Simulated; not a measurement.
# PbI2: the cost of one run

Program: an electronic-structure code. Level of theory: DFT PBEsol, scalar-relativistic, plane waves, PAW. These are calculated values, not measurements.

## (1) The starting structure

The structure is trigonal, space group R-3m (No. 166). Conventional cell: a = 4.577 Å, b = 4.577 Å, c = 20.756 Å, α = 90.00°, β = 90.00°, γ = 120.00°. Pb (site symmetry -3m) is surrounded by 6 I at 3.14 Å. I (site symmetry 3m) has 3 Pb at 3.14 Å as nearest neighbours.

Coordinates:

```
CELL_PARAMETERS angstrom
2.28841 1.32121 6.91871
-2.28841 1.32121 6.91871
0.00000 -2.64242 6.91871
ATOMIC_POSITIONS crystal
Pb 0.00000 0.00000 0.00000
I 0.25200 0.25200 0.25200
I 0.74800 0.74800 0.74800
```

(A quick probe on a coarse mesh, which set the mesh and smearing, is not shown.)

## (3) Relaxing cell and atoms

input.yaml reads:

```yaml
crystal:
  lattice:
    - [2.2884054426, 1.3212114983, 6.9187115199]
    - [-2.2884054426, 1.3212114983, 6.9187115199]
    - [0.0, -2.6424229966, 6.9187115199]
  atoms:
    - { symbol: Pb, position: [0.0, 0.0, 0.0] }
    - { symbol: I, position: [0.252, 0.252, 0.252] }
    - { symbol: I, position: [0.748, 0.748, 0.748] }
basis:
  ecutwfc: 420
kpoints:
  mp_grid: { grid: [9, 9, 9] }
hamiltonian:
  xc: pbesol
scf:
  occupations: { method: gaussian, width: 0.02 }
output:
  forces: true
  stress: true
  eigenvalues: true
  write_density: true
  write_potential: true
  elf: true
  volumetric_format: npy
relax:
  adjacent_minimum: "off"
  f_tol: 0.005
  max_steps: 80
  cell: { stress_tol: 0.05 }
```

Run with:

```bash
$ dft run input.yaml --threads 2 --pin off --max-ram 4096MiB --backend cpu --events-out ev --progress --plain --runs-dir out
```

What time and memory should one allow on 2 threads of Arm Neoverse V2, shared host?

About 70 s, with a peak of 0.57 GiB.
